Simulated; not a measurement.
**Trial structures of KTl₃In₃: starts and ends**

All numbers below come from an electronic-structure code, DFT PBE, scalar-relativistic, plane waves, PAW. All cells share a 420 eV cutoff and Γ-centred k meshes spaced about 0.3 Å⁻¹ or finer (0.25 for metals, 2π included). No spin polarisation in the final relaxations.

Each guess was relaxed in cell and atoms at zero pressure, within the symmetry of its start. All energies are static (0 K, no zero-point motion). Coordination counts all near atoms (those within 1.25 times the shortest distance at each site; a plus sign parts nearer from farther groups; a slash parts the counts of unlike sites).

```tsv
guess	made from	start group	V start (Å³/atom)	end group	V end (Å³/atom)	coordination at the end	gap on mesh (eV)	E over the lowest end (meV/atom)
1	random cell	P-3m1	36.5	P6/mmm	33.0	K 2+6, Tl 8/12, In 6+4	0	0
2	random cell	R-3m	34.7	R-3m	33.2	K 12, Tl 10, In 1+3/2+6	0	21
3	random cell	P4mm	31.9	P4mm	34.1	K 9+4, Tl 9/8+2, In 1+1/1+8/4+9	0	13
4	random cell	P6/mmm	33.7	?	?	?	?	?
5	random cell	P6/mmm	30.1	P6/mmm	36.0	K 6, Tl 2+4, In 2+6	0	46
```

Guess 4 as it starts:

```cif
data_structure
_symmetry_space_group_name_H-M 'P6/mmm'
_symmetry_Int_Tables_number 191
_cell_length_a 6.3560
_cell_length_b 6.3560
_cell_length_c 6.7456
_cell_angle_alpha 90.000
_cell_angle_beta 90.000
_cell_angle_gamma 120.000
_cell_volume 236.00
loop_
_atom_site_label
_atom_site_type_symbol
_atom_site_symmetry_multiplicity
_atom_site_Wyckoff_symbol
_atom_site_fract_x
_atom_site_fract_y
_atom_site_fract_z
_atom_site_occupancy
K1 K 1 a 0.00000 0.00000 0.00000 1
Tl1 Tl 3 g 0.50000 0.00000 0.50000 1
In1 In 1 b 0.00000 0.00000 0.50000 1
In2 In 2 c 0.33333 0.66667 0.00000 1
```

**Question.** Fill in the missing row: what does this guess relax into, and where does it rank?

**Answer.** It ends in space group P6/mmm (No. 191), with a = 6.589 Å, c = 6.352 Å, 34.1 Å³/atom and no gap. It lies 63 meV/atom over the lowest end, above guess 5 and so the highest of the set. Counting all near atoms, this end has K 2+6, Tl 6+4, In 8/12 and the lowest (guess 1) has K 2+6, Tl 8/12, In 6+4.

```xyz
7
Lattice="6.5886 0.0000 0.0000 -3.2943 5.7059 0.0000 0.0000 0.0000 6.3516" Properties=species:S:1:pos:R:3 pbc="T T T"
K     0.0000    0.0000    0.0000
Tl    3.2943    0.0000    3.1758
Tl   -1.6472    2.8529    3.1758
Tl    1.6472    2.8529    3.1758
In    0.0000    0.0000    3.1758
In    0.0000    3.8039    0.0000
In    3.2943    1.9020    0.0000
```

Energies over the elements count from the elements' standard structures at the same level, with no fitted energy shifts.

**Question.** Is the lowest end bound against the elements?

**Answer.** No: its formation energy is +0.04 eV/atom. The separate elements lie lower, so it is unstable against them.

For metals, differences of a few meV/atom aren't resolved. These runs have no spin–orbit coupling, which can matter for Tl. Cells relaxed within their symmetry can be saddle points; a later kick test found a lower structure for KTl3In3 P4mm. A lower structure may well exist outside this small set. Some types were kept out of the candidates beforehand, so the set may lack a known form.

Run times: 10 of the runs behind this (PBE cell relaxation; inputs of 7 atoms) took 12 s to 2.3 min of wall time each (median 50 s), on one thread of Intel Xeon 6975P-C (Granite Rapids). Launch command: `dft run input.yaml --threads 1 --pin off --max-ram 2560MiB --backend cpu --events-out ev --progress --plain --runs-dir out`. The hosts were shared, and the program was a development build.
